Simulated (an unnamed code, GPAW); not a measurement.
# Ballistic transport through a Rh chain with one N atom in line, from relaxation to T(E)

Wanted: T(E) of a Rh chain with one N atom in line at a relaxed geometry in two programs, beside the unrelaxed structure.

Main program and level: GPAW 26.7.0 and the unnamed code; unnamed-code plane waves; relaxation of the junction with the lead ends held; PAW set soft_1, in the first sound run; inputs show where later runs differ.

## (1) The starting structure

The cell holds 17 atoms: 16 Rh and 1 N. Its edges and angles: a = 9.000 Å, b = 9.000 Å, c = 37.983 Å, α = 90.0°, β = 90.0°, γ = 90.0°. Regions: left lead, 8 atoms (8 Rh); channel, 1 atom (1 N); right lead, 8 atoms (8 Rh). Vacuum lies along a and b. The structure is stacked along c, and the current runs across the ab planes.

## (2) Relaxation

Transmission follows bond lengths closely, so the atoms between the held lead ends are relaxed first, from a slightly shaken start that lets symmetry break.

input.yaml

```yaml
crystal:
  lattice:
    - [9.0, 0.0, 0.0]
    - [0.0, 9.0, 0.0]
    - [0.0, 0.0, 37.9832]
  atoms:
    - { symbol: Rh, position: [0.5, 0.5, 0.0302765433] }
    - { symbol: Rh, position: [0.5, 0.5, 0.0908296299] }
    - { symbol: Rh, position: [0.5, 0.5, 0.1513827166] }
    - { symbol: Rh, position: [0.5, 0.5, 0.2119358032] }
    - { symbol: Rh, position: [0.5, 0.5, 0.2724888898] }
    - { symbol: Rh, position: [0.5, 0.5, 0.3330419765] }
    - { symbol: Rh, position: [0.5036708748, 0.5011281043, 0.3931685812] }
    - { symbol: Rh, position: [0.4957991938, 0.4936845958, 0.4541628707] }
    - { symbol: "N", position: [0.4972981097, 0.4970928135, 0.4998246834] }
    - { symbol: Rh, position: [0.4998271799, 0.4924107239, 0.5465825522] }
    - { symbol: Rh, position: [0.493243848, 0.506198747, 0.6068713811] }
    - { symbol: Rh, position: [0.5, 0.5, 0.6669580235] }
    - { symbol: Rh, position: [0.5, 0.5, 0.7275111102] }
    - { symbol: Rh, position: [0.5, 0.5, 0.7880641968] }
    - { symbol: Rh, position: [0.5, 0.5, 0.8486172834] }
    - { symbol: Rh, position: [0.5, 0.5, 0.9091703701] }
    - { symbol: Rh, position: [0.5, 0.5, 0.9697234567] }
kpoints:
  mp_grid: { grid: [1, 1, 2] }
hamiltonian:
  xc: pbe
  pseudopotentials: { kind: paw, paw: { folder: soft_1 } }
scf:
  occupations: { method: fermi_dirac, width: 0.1 }
relax:
  f_tol: 0.03
  max_steps: 80
  constraints: [{ sites: [0, 1, 2, 3, 4, 5, 11, 12, 13, 14, 15, 16] }]
```

On the command line:

```console
$ dft run input.yaml --threads 4 --pin off --max-ram 8192MiB --backend cpu --events-out ev --progress --plain --runs-dir out
```

Numbers of over 12 decimals in the logs are rounded to 6 here.

The program printed:

```text
Engine: dft, x86_64-unknown-linux-gnu
Pseudopotentials: kind: paw
Pseudopotential: Rh, paw, valence charge 17, recommended cutoff 420 eV (normal), soft_1/Rh.paw
Pseudopotential: N, paw, valence charge 5, recommended cutoff 420 eV (normal), soft_1/N.paw
Functional definition: PBE
  parameter kappa = 0.804
  parameter beta = 0.066725
  exchange = pbe_x(kappa = kappa, mu = beta*pi^2/3)
  correlation = pbe_c(beta = beta)
Crystal: 17 atoms, lattice volume = 3076.639 Å³
Basis set: ecut = 420 eV, 60147 PW (Γ), exchange–correlation on 128×128×512 points (8 copies of the dense FFT grid, shifted against one another)
Bands: 167, of which v1, the nominal top of the filled ones, is band 139 counted from 1 (138 counted from 0)
Symmetry: 1 space group operations
Space group: P1 (ITA 1), of the structure as read, at distance tolerance 1.5e-4 Å
k-points: 2
Non-local potential: Rh, projectors of the file, l = 0: 3, l = 1: 2, l = 2: 2, l = 3: 1
Non-local potential: N, projectors of the file, l = 0: 2, l = 1: 2, l = 2: 1
PAW form: soft (Blöchl's): semilocal exchange-correlation on the pseudo side does not see the compensation charge
PAW one-centre angular grid: Rh, 590 points (default); XC on 64 Gauss nodes
PAW one-centre angular grid: N, 110 points (default); XC on 64 Gauss nodes
Initial density: superposition of atomic densities (neutral atoms: chi_scale 0, normalization atom)
Initial wavefunctions: pseudopotential atomic-orbital guess
Functional: x = pbe(κ = 0.804, μ = 0.219515), c = pbe(β = 0.066725)
SCF iter   1: F=—  HF=-102783.269662 eV  |F-HF|=—  |Δ(HF+E_count)|=         —  Δρ=2.94e-2  dr2=1.66e1  ethr=3.10e-3  ⟨swp⟩=6.0  Hψ=1229  notcnv=0
preconditioner: auto → LDOS  [metal: Δε(μ)=0.219 eV  Ē_g=3.469 eV  σ=0.100 eV  W_gap=0.47  n_scr=330 (ndim 8)  ℏωp=8.1 eV  f_vac=0.751  D(μ)=26.87/eV (n_scr^D=102)  β→1.0]
SCF iter   2: F=—  HF=-102781.044325 eV  |F-HF|=—  |Δ(HF+E_count)|=    2.23e0  Δρ=2.14e-2  dr2=1.10e1  ethr=3.10e-3  ⟨swp⟩=3.0  Hψ=906  notcnv=0  defer=5
SCF iter   3: F=—  HF=-102779.149666 eV  |F-HF|=—  |Δ(HF+E_count)|=    1.89e0  Δρ=3.81e-3  dr2=3.42e-1  ethr=3.10e-3  ⟨swp⟩=2.5  Hψ=589  notcnv=0  defer=5
SCF iter   4: F=—  HF=-102779.086479 eV  |F-HF|=—  |Δ(HF+E_count)|=   6.32e-2  Δρ=1.31e-3  dr2=9.58e-2  ethr=1.24e-4  ⟨swp⟩=2.0  Hψ=627  notcnv=0  defer=5
SCF iter   5: F=—  HF=-102779.083670 eV  |F-HF|=—  |Δ(HF+E_count)|=   2.81e-3  Δρ=5.51e-4  dr2=1.81e-2  ethr=3.46e-5  ⟨swp⟩=2.0  Hψ=331  notcnv=0  defer=5
SCF iter   6: F=—  HF=-102779.085384 eV  |F-HF|=—  |Δ(HF+E_count)|=   1.71e-3  Δρ=2.61e-4  dr2=3.78e-3  ethr=6.52e-6  ⟨swp⟩=1.0  Hψ=334  notcnv=0  defer=5
SCF iter   7: F=—  HF=-102779.085179 eV  |F-HF|=—  |Δ(HF+E_count)|=   2.05e-4  Δρ=1.01e-4  dr2=5.41e-4  ethr=1.37e-6  ⟨swp⟩=1.0  Hψ=329  notcnv=0  defer=5
SCF iter   8: F=—  HF=-102779.085222 eV  |F-HF|=—  |Δ(HF+E_count)|=   4.27e-5  Δρ=3.50e-5  dr2=7.91e-5  ethr=1.95e-7  ⟨swp⟩=2.0  Hψ=442  notcnv=0  defer=5
SCF iter   9: F=-102779.085215 eV  HF=-102779.085228 eV  |F-HF|=1.34e-5  |Δ(HF+E_count)|=   6.50e-6  Δρ=1.76e-5  dr2=1.75e-5  ethr=8.12e-9  ⟨swp⟩=4.0  Hψ=1030  notcnv=0
SCF 1 converged in 9 iterations: F = -102779.085215 eV  dr2 = 1.75e-5
  greatest PAW one-centre occupation: 1.000 electrons in one spin orbital (limit 2), on the Rh atom at site 10 (counted from 0), in its partial waves of l = 0
relax step   1: F+E_penalty+E_count = -102779.08521504 eV  Δ(F+E_penalty+E_count) = +0.000e0 eV  max|allowed force component| = 7.635e-1 eV/Å  Δτ_max = 0.0000 Å  (9 SCF iters, dr2 threshold 2.25e-5 eV, accepted)
Initial density: handed on by an earlier stage of this run
Initial wavefunctions: those handed on with the density
iter 1 solved again at ethr=1.90e-5 eV; its pass at ethr=3.10e-3 eV (dr2=5.27e-2 eV) is discarded
SCF iter   1: F=—  HF=-102779.130092 eV  |F-HF|=—  |Δ(HF+E_count)|=         —  Δρ=1.40e-3  dr2=4.41e-2  ethr=1.90e-5  ⟨swp⟩=2.5  Hψ=975  notcnv=0  defer=5
preconditioner: auto → LDOS  [metal: Δε(μ)=0.103 eV  Ē_g=3.527 eV  σ=0.100 eV  W_gap=0.24  n_scr=330 (ndim 8)  ℏωp=8.2 eV  f_vac=0.771  D(μ)=44.76/eV (n_scr^D=222)  β→1.0]
SCF iter   2: F=—  HF=-102779.126255 eV  |F-HF|=—  |Δ(HF+E_count)|=   3.84e-3  Δρ=7.95e-4  dr2=1.70e-2  ethr=1.59e-5  ⟨swp⟩=2.0  Hψ=643  notcnv=0  defer=5
SCF iter   3: F=—  HF=-102779.123466 eV  |F-HF|=—  |Δ(HF+E_count)|=   2.79e-3  Δρ=1.66e-4  dr2=1.31e-3  ethr=6.15e-6  ⟨swp⟩=2.5  Hψ=579  notcnv=0  defer=5
SCF iter   4: F=—  HF=-102779.123325 eV  |F-HF|=—  |Δ(HF+E_count)|=   1.41e-4  Δρ=5.85e-5  dr2=1.87e-4  ethr=4.72e-7  ⟨swp⟩=2.0  Hψ=478  notcnv=0  defer=5
SCF iter   5: F=—  HF=-102779.123302 eV  |F-HF|=—  |Δ(HF+E_count)|=   2.30e-5  Δρ=2.80e-5  dr2=4.69e-5  ethr=6.74e-8  ⟨swp⟩=2.5  Hψ=547  notcnv=0  defer=5
SCF iter   6: F=-102779.123292 eV  HF=-102779.123304 eV  |F-HF|=1.18e-5  |Δ(HF+E_count)|=   1.93e-6  Δρ=1.55e-5  dr2=1.44e-5  ethr=1.32e-8  ⟨swp⟩=3.5  Hψ=861  notcnv=0
SCF 2 converged in 6 iterations: F = -102779.123292 eV  dr2 = 1.44e-5
relax step   2: F+E_penalty+E_count = -102779.12329238 eV  Δ(F+E_penalty+E_count) = -3.808e-2 eV  max|allowed force component| = 5.704e-1 eV/Å  Δτ_max = 0.0557 Å  (6 SCF iters, dr2 threshold 3.64e-5 eV, accepted)
SCF iter   1: F=—  HF=-102779.385368 eV  |F-HF|=—  |Δ(HF+E_count)|=         —  Δρ=4.78e-3  dr2=6.45e-1  ethr=1.99e-3  ⟨swp⟩=4.5  Hψ=976  notcnv=0  defer=2
preconditioner: auto → LDOS  [metal: Δε(μ)=0.146 eV  Ē_g=3.548 eV  σ=0.100 eV  W_gap=0.34  n_scr=330 (ndim 8)  ℏωp=8.2 eV  f_vac=0.770  D(μ)=44.52/eV (n_scr^D=222)  β→1.0]
SCF iter   2: F=—  HF=-102779.335834 eV  |F-HF|=—  |Δ(HF+E_count)|=   4.95e-2  Δρ=2.54e-3  dr2=1.76e-1  ethr=2.33e-4  ⟨swp⟩=3.0  Hψ=720  notcnv=0  defer=5
SCF iter   3: F=—  HF=-102779.284190 eV  |F-HF|=—  |Δ(HF+E_count)|=   5.16e-2  Δρ=5.58e-4  dr2=1.62e-2  ethr=6.34e-5  ⟨swp⟩=2.0  Hψ=647  notcnv=0  defer=5
SCF iter   4: F=—  HF=-102779.283763 eV  |F-HF|=—  |Δ(HF+E_count)|=   4.27e-4  Δρ=2.15e-4  dr2=2.08e-3  ethr=5.84e-6  ⟨swp⟩=2.0  Hψ=553  notcnv=0  defer=4
SCF iter   5: F=—  HF=-102779.283545 eV  |F-HF|=—  |Δ(HF+E_count)|=   2.18e-4  Δρ=9.42e-5  dr2=5.94e-4  ethr=7.52e-7  ⟨swp⟩=2.0  Hψ=469  notcnv=0  defer=4
SCF iter   6: F=—  HF=-102779.283581 eV  |F-HF|=—  |Δ(HF+E_count)|=   3.59e-5  Δρ=6.05e-5  dr2=2.04e-4  ethr=2.15e-7  ⟨swp⟩=2.0  Hψ=355  notcnv=0  defer=4
SCF iter   7: F=—  HF=-102779.283576 eV  |F-HF|=—  |Δ(HF+E_count)|=   4.96e-6  Δρ=2.06e-5  dr2=2.21e-5  ethr=7.37e-8  ⟨swp⟩=2.0  Hψ=355  notcnv=0  defer=4
SCF iter   8: F=-102779.283574 eV  HF=-102779.283576 eV  |F-HF|=1.31e-6  |Δ(HF+E_count)|=   2.82e-7  Δρ=7.85e-6  dr2=3.18e-6  ethr=7.34e-9  ⟨swp⟩=4.0  Hψ=864  notcnv=0
SCF 3 converged in 8 iterations: F = -102779.283574 eV  dr2 = 3.18e-6
relax step   3: F+E_penalty+E_count = -102779.28357421 eV  Δ(F+E_penalty+E_count) = -1.603e-1 eV  max|allowed force component| = 6.597e-1 eV/Å  Δτ_max = 0.2000 Å  (8 SCF iters, dr2 threshold 2.03e-5 eV, accepted)
[...]
relax step   4: F+E_penalty+E_count = -102779.41080152 eV  Δ(F+E_penalty+E_count) = -1.272e-1 eV  max|allowed force component| = 7.199e-1 eV/Å  Δτ_max = 0.1424 Å  (7 SCF iters, dr2 threshold 1.00e-4 eV, accepted)
[...]
relax step   5: F+E_penalty+E_count = -102779.51570557 eV  Δ(F+E_penalty+E_count) = -1.049e-1 eV  max|allowed force component| = 7.045e-1 eV/Å  Δτ_max = 0.1991 Å  (7 SCF iters, dr2 threshold 1.00e-4 eV, accepted)
[...]
relax step   6: F+E_penalty+E_count = -102779.55888251 eV  Δ(F+E_penalty+E_count) = -4.318e-2 eV  max|allowed force component| = 1.802e-1 eV/Å  Δτ_max = 0.1999 Å  (7 SCF iters, dr2 threshold 1.00e-4 eV, accepted)
[...]
relax step   7: F+E_penalty+E_count = -102779.56185602 eV  Δ(F+E_penalty+E_count) = -2.974e-3 eV  max|allowed force component| = 8.282e-2 eV/Å  Δτ_max = 0.0623 Å  (7 SCF iters, dr2 threshold 2.12e-6 eV, accepted)
SCF iter   1: F=—  HF=-102779.564788 eV  |F-HF|=—  |Δ(HF+E_count)|=         —  Δρ=9.82e-4  dr2=2.33e-2  ethr=5.79e-5  ⟨swp⟩=3.0  Hψ=696  notcnv=0  defer=5
preconditioner: auto → LDOS  [metal: Δε(μ)=0.007 eV  Ē_g=3.487 eV  σ=0.100 eV  W_gap=0.02  n_scr=330 (ndim 8)  ℏωp=8.2 eV  f_vac=0.769  D(μ)=45.04/eV (n_scr^D=230)  β→1.0]
SCF iter   2: F=—  HF=-102779.563372 eV  |F-HF|=—  |Δ(HF+E_count)|=   1.42e-3  Δρ=5.60e-4  dr2=1.27e-2  ethr=8.42e-6  ⟨swp⟩=2.0  Hψ=668  notcnv=0  defer=5
SCF iter   3: F=—  HF=-102779.561699 eV  |F-HF|=—  |Δ(HF+E_count)|=   1.67e-3  Δρ=1.28e-4  dr2=1.18e-3  ethr=4.57e-6  ⟨swp⟩=2.5  Hψ=571  notcnv=0  defer=5
SCF iter   4: F=—  HF=-102779.561561 eV  |F-HF|=—  |Δ(HF+E_count)|=   1.38e-4  Δρ=3.55e-5  dr2=1.08e-4  ethr=4.25e-7  ⟨swp⟩=2.0  Hψ=471  notcnv=0  defer=5
SCF iter   5: F=—  HF=-102779.561563 eV  |F-HF|=—  |Δ(HF+E_count)|=   2.49e-6  Δρ=1.31e-5  dr2=1.07e-5  ethr=3.89e-8  ⟨swp⟩=2.0  Hψ=358  notcnv=0  defer=5
SCF iter   6: F=—  HF=-102779.563485 eV  |F-HF|=—  |Δ(HF+E_count)|=   1.92e-3  Δρ=5.44e-6  dr2=1.98e-6  ethr=3.88e-9  ⟨swp⟩=2.0  Hψ=529  notcnv=0  defer=5
SCF iter   7: F=—  HF=-102779.563485 eV  |F-HF|=—  |Δ(HF+E_count)|=   2.94e-8  Δρ=2.27e-6  dr2=3.61e-7  ethr=7.14e-10  ⟨swp⟩=2.0  Hψ=331  notcnv=0  defer=5
SCF iter   8: F=-102779.563485 eV  HF=-102779.563485 eV  |F-HF|=5.06e-8  |Δ(HF+E_count)|=   3.79e-8  Δρ=9.95e-7  dr2=6.48e-8  ethr=3.61e-11  ⟨swp⟩=4.0  Hψ=1001  notcnv=0
SCF 8 converged in 8 iterations: F = -102779.563485 eV  dr2 = 6.48e-8
relax step   8: F+E_penalty+E_count = -102779.56348492 eV  Δ(F+E_penalty+E_count) = -1.629e-3 eV  max|allowed force component| = 1.417e-2 eV/Å  Δτ_max = 0.0269 Å  (8 SCF iters, accepted)
SCF converged after 8 iterations
Free energy (F): -102779.563485 eV
Harris-Foulkes:  -102779.563485 eV  (|F-HF|=5.06e-8)
Internal energy: -102778.073775 eV  (E = F + TS)
E sigma→0 (E₀):  -102778.818630 eV
Entropy (-TS):   -1.489710 eV (-87.630 meV/atom)
Fermi energy:    -3.225035 eV
--- Per-component energies (eV) ---
  E_band       = -8040.192278
  E_kinetic    = 8688.447402
  E_local      = -93733.560909  (includes V_loc(G=0)·N_el)
  E_nonlocal   = 4892.704602
  E_hartree    = 40412.032168
  E_xc         = -3218.674285
  E_vxc        = -4028.997234  (∫ρ·V_xc dr)
  E_paw        = -57810.665476  (= ΣΔE_a)
  E_vpaw       = -4682.854018  (= ΣTr[D̂ρ^β])
  E_aug_tail   = 0.002426  (compensation charges beyond the density's cutoff)
  E_ewald      = -2008.359703
  E_smearing   = -1.489710  (= −TS)
  E_closure    = 0.000000  (closes the sum)
  Σ components = -102779.563485   (vs F -102779.563485, Δ=0.00e0)
--- Forces (eV/Å), atoms counted from 1 ---
  atom   1  Rh     0.00085975    -0.00046596     0.09295367
  atom   2  Rh    -0.00466713    -0.00001217    -0.03752134
  atom   3  Rh     0.00154547    -0.00009679    -0.16329045
  atom   4  Rh    -0.02728862    -0.00319253     0.07710557
  atom   5  Rh     0.07384802     0.00904798     0.57769144
  atom   6  Rh    -0.04702693    -0.00499907    -0.09876474
  atom   7  Rh    -0.00181145    -0.00056423     0.00321967
  atom   8  Rh     0.00050977     0.00233901    -0.00688144
  atom   9  N      0.00106731     0.00095615    -0.00197182
  atom  10  Rh     0.00330402    -0.00280506     0.01416992
  atom  11  Rh    -0.00226738    -0.00057478     0.00061363
  atom  12  Rh     0.03652275    -0.02491042     0.08795650
  atom  13  Rh    -0.05818787     0.04284086    -0.57230266
  atom  14  Rh     0.02166628    -0.01557404    -0.08313717
  atom  15  Rh    -0.00143220     0.00033723     0.16671475
  atom  16  Rh     0.00426570    -0.00197684     0.03565056
  atom  17  Rh    -0.00095810    -0.00034818    -0.09221028
  max |Σ_I F_I| component: 5.06e-5 eV/Å
--- Relaxed structure (8 steps of the walk, 8 accepted, 0 SCFs on fresh bases) ---
  F+E_penalty+E_count = -102779.56348492 eV   max|allowed force component| = 1.417e-2 eV/Å
  atoms:
    - { symbol: Rh, position: [0.5, 0.5, 0.0302765433] }
    - { symbol: Rh, position: [0.5, 0.5, 0.090830] }
    - { symbol: Rh, position: [0.5, 0.5, 0.1513827166] }
    - { symbol: Rh, position: [0.5, 0.5, 0.211936] }
    - { symbol: Rh, position: [0.5, 0.5, 0.2724888898] }
    - { symbol: Rh, position: [0.5, 0.5, 0.333042] }
    - { symbol: Rh, position: [0.557108, 0.506695, 0.392252] }
    - { symbol: Rh, position: [0.454279, 0.496699, 0.455438] }
    - { symbol: N, position: [0.499347, 0.499852, 0.499813] }
    - { symbol: Rh, position: [0.537709, 0.475518, 0.544170] }
    - { symbol: Rh, position: [0.454445, 0.533375, 0.607668] }
    - { symbol: Rh, position: [0.5, 0.5, 0.666958] }
    - { symbol: Rh, position: [0.5, 0.5, 0.7275111102] }
    - { symbol: Rh, position: [0.5, 0.5, 0.788064] }
    - { symbol: Rh, position: [0.5, 0.5, 0.848617] }
    - { symbol: Rh, position: [0.5, 0.5, 0.9091703701] }
    - { symbol: Rh, position: [0.5, 0.5, 0.969723] }
```

It took 86 s on 4 threads of Intel Xeon Platinum 8375C at 2.90GHz (Ice Lake), shared host; peak memory 4.7 GiB.

This run has no spin polarisation although its electron count is odd.

Relaxation path:

| step | energy less that of the first step (eV) | largest force component (eV/Å) |
| --- | --- | --- |
| 1 | 0.0000 | 0.7635 |
| 2 | -0.0381 | 0.5704 |
| 3 | -0.1984 | 0.6597 |
| 4 | -0.3256 | 0.7199 |
| 5 | -0.4305 | 0.7045 |
| 6 | -0.4737 | 0.1802 |
| 7 | -0.4766 | 0.0828 |
| 8 | -0.4783 | 0.0142 |

The atoms that moved most (Å):

| atom | dx | dy | dz | length |
| --- | --- | --- | --- | --- |
| Rh7 | 0.481 | 0.050 | -0.035 | 0.485 |
| Rh11 | -0.349 | 0.245 | 0.030 | 0.427 |
| Rh10 | 0.341 | -0.152 | -0.092 | 0.384 |
| Rh8 | -0.374 | 0.027 | 0.048 | 0.378 |
| N9 | 0.018 | 0.025 | 0.000 | 0.031 |

This step gave:

* free energy: -102779.5635 eV
* smearing term TS: 1.490 eV
* symmetry operations: 1

The relaxation lowered the energy of the cell by 0.478 eV.

(Part 1 of 4 ends here.)

[Logs are printed without paths, hosts, clocks, repeated set-up lines and the standing remarks that a program may print on its own settings, such as how far it seeks lower states.]

[Hosts, paths, dates, database ids (printed as entryN), source tags and the programs' standing remarks are cut or masked in the printed files.]
